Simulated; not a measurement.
# Migration: Zn started in the widest void in zincblende SiGe, 65 atoms, charge +2

All numbers below come from DFT, PBEsol, PAW, plane waves.

Command:

```sh
dft run in.yaml --threads 8 --pin off --max-ram 118750MiB --runs-dir r --events-out ev --progress --plain --backend cuda --devices 0, --max-vram 170GiB
```

The input less its lattice and atoms:

```yaml
crystal:
  symmetry: { detect: false }
kpoints:
  mp_grid: { grid: [1, 1, 1], shift: [0.25, 0.25, 0.25] }
hamiltonian:
  xc: pbesol
total_charge: 2
scf:
  occupations: { method: fermi_dirac, width: 0.01 }
neb:
  images: 5
  f_tol: 0.06
  max_iterations: 90
  relax_end_points: true
```

First end, relaxed:

```
Si Ge Zn
1.0
    11.07950    0.00000    0.00000
     0.00000   11.07950    0.00000
     0.00000    0.00000   11.07950
Si Ge Zn
32 32 1
Direct
  0.99985 0.00021 0.00029
  0.99894 0.99940 0.49879
  0.00037 0.50048 0.99956
  0.99931 0.49996 0.50046
  0.50000 0.00088 0.99958
  0.49950 0.99982 0.50043
  0.50037 0.50074 0.00370
  0.49915 0.49966 0.49675
  0.24908 0.24957 0.00045
  0.24146 0.24181 0.49166
  0.24544 0.75569 0.00552
  0.24908 0.75058 0.49944
  0.75545 0.24569 0.00561
  0.75009 0.24956 0.49943
  0.75094 0.75143 0.00131
  0.75549 0.75577 0.49548
  0.24851 0.99935 0.24918
  0.25011 0.99983 0.74979
  0.25007 0.49996 0.24969
  0.24642 0.49958 0.74945
  0.74999 0.00026 0.25013
  0.74928 0.00085 0.75029
  0.74927 0.50045 0.25072
  0.75328 0.50087 0.75069
  0.99890 0.24900 0.24925
  0.99931 0.25064 0.74977
  0.99987 0.75049 0.24999
  0.00039 0.74977 0.75028
  0.49953 0.25063 0.24959
  0.49913 0.24698 0.74948
  0.50000 0.74976 0.25072
  0.50039 0.75388 0.75058
  0.12454 0.12503 0.12498
  0.12250 0.12303 0.62642
  0.12412 0.62469 0.12627
  0.12435 0.62626 0.62362
  0.62429 0.12452 0.12632
  0.62578 0.12485 0.62363
  0.62677 0.62724 0.12612
  0.63037 0.63098 0.62003
  0.37362 0.37414 0.12505
  0.36655 0.36716 0.61695
  0.37699 0.87648 0.12631
  0.37364 0.87523 0.62395
  0.87606 0.37745 0.12636
  0.87462 0.37417 0.62397
  0.87569 0.87620 0.12601
  0.87607 0.87655 0.62724
  0.37617 0.12296 0.37273
  0.37328 0.12486 0.87611
  0.37327 0.62631 0.37468
  0.36998 0.63062 0.88047
  0.87464 0.12504 0.37489
  0.87613 0.12446 0.87450
  0.87617 0.62469 0.37423
  0.87576 0.62731 0.87710
  0.12251 0.37656 0.37289
  0.12436 0.37375 0.87614
  0.12460 0.87510 0.37485
  0.12413 0.87646 0.87455
  0.62580 0.37375 0.37470
  0.63031 0.37022 0.88076
  0.62426 0.87649 0.37439
  0.62679 0.87626 0.87711
  0.49764 0.49768 0.74735
```

The last end differs by the jump below and was relaxed too.

Atom 65 (Zn) jumps. The converged band:

```tsv
image	path length (Å)	energy (eV)	x of the mover (Å)	y (Å)	z (Å)
0	0.00	0.000	5.514	5.514	8.280
1	0.41	0.045	5.352	5.700	8.124
2	0.82	0.160	5.129	5.934	7.901
3	1.23	0.206	4.901	6.170	7.674
4	1.71	0.149	4.638	6.440	7.411
5	2.18	-0.013	4.379	6.707	7.151
6	2.65	-0.107	4.169	6.939	6.942
```

Highest image (3):

```
Si Ge Zn
1.0
    11.07950    0.00000    0.00000
     0.00000   11.07950    0.00000
     0.00000    0.00000   11.07950
Si Ge Zn
32 32 1
Direct
  0.99770 0.00254 0.99985
  0.00041 0.99809 0.49910
  0.99971 0.49954 0.00102
  0.99810 0.50075 0.49941
  0.49989 0.00076 0.00144
  0.49890 0.00140 0.49998
  0.49993 0.50091 0.00255
  0.50389 0.49525 0.49009
  0.25168 0.24657 0.00294
  0.23945 0.24575 0.48972
  0.24157 0.75940 0.00357
  0.25178 0.74783 0.50206
  0.74732 0.25333 0.99759
  0.75266 0.24657 0.50196
  0.75364 0.74823 0.00392
  0.75331 0.75940 0.49184
  0.24882 0.99809 0.25069
  0.24970 0.00140 0.74918
  0.24913 0.50075 0.24838
  0.23981 0.49525 0.75418
  0.74956 0.00254 0.24798
  0.75114 0.00076 0.75017
  0.75074 0.49954 0.25000
  0.75227 0.50091 0.75021
  0.99764 0.24861 0.24793
  0.99878 0.24969 0.74893
  0.00033 0.75082 0.25060
  0.99958 0.74927 0.75001
  0.49866 0.24969 0.24906
  0.49978 0.24724 0.75006
  0.49972 0.74927 0.24985
  0.50483 0.76123 0.75511
  0.12463 0.12343 0.12629
  0.12309 0.12421 0.62479
  0.12360 0.62592 0.12519
  0.12370 0.62434 0.62481
  0.62504 0.12769 0.12366
  0.62527 0.12362 0.62533
  0.62589 0.62510 0.12679
  0.63801 0.63108 0.61979
  0.37438 0.37547 0.12552
  0.36835 0.36018 0.61867
  0.37593 0.87569 0.12629
  0.37482 0.87650 0.62510
  0.87371 0.37491 0.12400
  0.87524 0.37547 0.62466
  0.87627 0.87684 0.12655
  0.87601 0.87570 0.62621
  0.37452 0.12421 0.37337
  0.37504 0.12362 0.87555
  0.37453 0.62434 0.37397
  0.36951 0.63106 0.88825
  0.87601 0.12343 0.37492
  0.87339 0.12768 0.87531
  0.87492 0.62592 0.37386
  0.87651 0.62511 0.87617
  0.11982 0.37812 0.37010
  0.12197 0.36785 0.88138
  0.12662 0.87256 0.37690
  0.12089 0.87974 0.87229
  0.63109 0.36785 0.37226
  0.62183 0.37840 0.87211
  0.62201 0.87974 0.37117
  0.63279 0.87859 0.88308
  0.44237 0.55684 0.69260
```

(1) What are the barriers forward and back?

Time: 22 s of wall time on one NVIDIA GB200 with 8 processor threads, on a host shared with other runs; peak host memory 2.9 GiB.

## Answers

(1) 0.206 eV forward and 0.313 eV back, at the single k point (¼, ¼, ¼) without its symmetry partners and without charge corrections. The two differ because the ends are different sites or relaxed into different distortions; from the lower end the barrier is the larger one. The one k point singles out an axis, so the ends can be distorted along it and jumps that symmetry makes equal can differ. The highest image climbed; that it is a first-order saddle isn't proved.
